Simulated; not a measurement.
# HfTi2O6 (C2) at 2 levels of theory

One geometry, relaxed with PBE; plane waves with PAW potentials, scalar-relativistic. No spin polarisation. +U rows take U_eff Ti 4.00 eV on the d shells. Gaps are the least over mesh and band path; pressure is positive in compression.

```cif
data_structure
_symmetry_space_group_name_H-M 'C2'
_symmetry_Int_Tables_number 5
_cell_length_a 10.3538
_cell_length_b 5.8098
_cell_length_c 6.4762
_cell_angle_alpha 90.000
_cell_angle_beta 90.093
_cell_angle_gamma 90.000
_cell_volume 389.57
loop_
_atom_site_label
_atom_site_type_symbol
_atom_site_symmetry_multiplicity
_atom_site_Wyckoff_symbol
_atom_site_fract_x
_atom_site_fract_y
_atom_site_fract_z
_atom_site_occupancy
Hf1 Hf 2 b 0.00000 0.50134 0.50000 1
Ti1 Ti 4 c 0.75003 0.24940 0.16238 1
O1 O 4 c 0.78152 0.99753 0.00235 1
O2 O 4 c 0.61122 0.19072 0.32531 1
O3 O 4 c 0.61113 0.81169 0.67511 1
```

```csv
level,cutoff (eV),k mesh,gap (eV),pressure (GPa)
PBE,420,6×6×4,3.71,0.0
```

Task: What comes out on the same cell with PBE+U?

Result:
| level | cutoff (eV) | k mesh | gap (eV) | pressure (GPa) |
| --- | --- | --- | --- | --- |
| PBE+U | 420 | 6×6×4 | 4.05 | 1.1 |

Spin-orbit coupling matters for the bands of heavy elements and is left out.

The cell was found from a structure generator's guess, not taken from experiment.

Wall time of the runs with 9 atoms in the input, where recorded: PBE single point, 2 min; PBE+U single point, 2.1 min; PBE cell relaxation, 3.8 min. They ran on 4 threads of Arm Neoverse V1. The times give a sense of scale, and aren't a controlled comparison. The hosts were shared, so the times are rough. The program was a development build.
